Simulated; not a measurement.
# Structure optimisation: cobalt, bcc

Computed with DFT, LDA (PW92), plane waves (420 eV) with PAW, scalar-relativistic. The PAW files were generated under PBE, with cores re-solved for the functional.

k-point mesh 16×16×16, Fermi-Dirac smearing 0.1 eV, no spin polarisation. Cell and atoms relax.

Starting structure:

```
CELL_PARAMETERS angstrom
-1.40414 1.40414 1.40414
1.40414 -1.40414 1.40414
1.40414 1.40414 -1.40414
ATOMIC_POSITIONS crystal
Co 0.00000 0.00000 0.00000
```

What cell does the relaxation end in?

Im-3m with a = 2.699 Å; 9.83 Å³ per atom against 11.07 at the start (-11.3 %).

How much energy does the relaxation gain?

115.3 meV per atom.

Path of the relaxation (the plane waves are chosen anew near the end, which can shift the energy a little):

```tsv
step	E − E(final) (meV/atom)	V (Å³/atom)	P (GPa)	max force (eV/Å)
0	115.28	11.074	-26.41	0.000
1	18.90	10.308	-12.37	0.000
2	0.03	9.717	3.61	0.000
3	-1.03	9.844	-0.31	0.000
4	-1.06	9.834	-0.01	0.000
5	0.01	9.834	-0.20	0.000
6	0.00	9.827	0.00	0.000
7	0.00	9.827	0.00	0.000
```

Spin polarisation is off here; a magnetic state may lie lower.

Time and hardware: the run behind this took 4.2 s of wall time on 2 threads of Intel Xeon Platinum 8488C (Sapphire Rapids). The host was shared with other jobs. The program was a development build.
